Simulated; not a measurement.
**NaCa₄Lu₃ under compression: one row to predict**

The cell was found from a structure generator's guess, not taken from experiment.

Computed with an electronic-structure code, DFT PBE, scalar-relativistic, plane waves, PAW. The final run on the 8-atom cell used 420 eV, a Γ-centred 8×8×2 mesh, 0.10 eV smearing and no spin polarisation.

```cif
data_structure
_symmetry_space_group_name_H-M 'P4/mmm'
_symmetry_Int_Tables_number 123
_cell_length_a 3.6069
_cell_length_b 3.6069
_cell_length_c 22.0025
_cell_angle_alpha 90.000
_cell_angle_beta 90.000
_cell_angle_gamma 90.000
_cell_volume 286.24
loop_
_atom_site_label
_atom_site_type_symbol
_atom_site_symmetry_multiplicity
_atom_site_Wyckoff_symbol
_atom_site_fract_x
_atom_site_fract_y
_atom_site_fract_z
_atom_site_occupancy
Na1 Na 1 c 0.50000 0.50000 0.00000 1
Ca1 Ca 2 g 0.00000 0.00000 0.86590 1
Ca2 Ca 2 g 0.00000 0.00000 0.37727 1
Lu1 Lu 2 h 0.50000 0.50000 0.25417 1
Lu2 Lu 1 d 0.50000 0.50000 0.50000 1
```

The cell was set to several volumes, with shape and atoms relaxed at each where symmetry leaves them free. Pressure is positive in compression, and energies count from the lowest row. No row has a gap on its mesh.

```
row  V (Å³/atom)  P (GPa)  ΔE (meV/atom)
  1       31.486     3.16           37.3
  2       32.560     2.19           19.8
  3       33.633        ?              ?
  4       34.706     0.63            1.9
  5       35.780     0.01            0.0
  6       36.853    -0.55            1.9
  7       37.927    -1.03            7.2
  8       39.358    -1.57           18.7
```

**Question.** Find B = −V·ΔP/ΔV from rows 4 and 6 and from rows 1 and 2, and from the two its slope B′ and its value B0 at zero pressure.

**Answer.** Rows 4 and 6 give −(34.706 + 36.853)/2 × (-0.55 − (0.63))/(36.853 − 34.706) = 19.7 GPa at a mean pressure of 0.04 GPa. Rows 1 and 2 give −(31.486 + 32.560)/2 × (2.19 − (3.16))/(32.560 − 31.486) = 28.9 GPa at a mean pressure of 2.67 GPa. So B′ = (28.9 − 19.7)/(2.67 − (0.04)) = 3.50 and B0 = 19.7 − 3.50 × (0.04) = 19.6 GPa. A third-order Birch–Murnaghan fit to all the energies gives B0 = 19.2 GPa and B′ = 3.7.

**Question.** Estimate the pressure and energy of row 3.

**Answer.** From row 5, V0 = 35.780 × (1 + (0.01)/19.6) = 35.798 Å³/atom. Murnaghan's form P = (B0/B′)·[(V0/V)^B′ − 1] gives (19.6/3.50) × [(35.798/33.633)^3.50 − 1] = 1.37 GPa; the computed pressure is 1.36 GPa, so the estimate is off by +0.01 GPa. The work of compression from row 4, with the mean of the two pressures, gives ΔE = 1.9 + (1.37 + 0.63)/2 × (34.706 − 33.633)/160.2 × 1000 = 8.6 meV/atom (1 eV/Å³ = 160.2 GPa); the computed value is 8.3 meV/atom.

The cell is a metal run without spin; a magnetic state may lie lower. All volumes keep the k mesh of the relaxed cell. A later test with randomly moved atoms came back to the same energy, though modes that don't fit the test's cell weren't probed.

Wall time of the runs with 8 atoms in the input, where recorded: PBE fixed-volume relaxation (7 runs), 2.2 to 3 min each; PBE cell relaxation (2 runs), 1.9 to 18 min each. They ran on one thread of Arm Neoverse V2. Launch command: `dft run input.yaml --threads 1 --pin off --max-ram 2560MiB --backend cpu --events-out ev --progress --plain --runs-dir out`. This isn't a like-for-like benchmark. The hosts were shared with other jobs. The program was a development build.
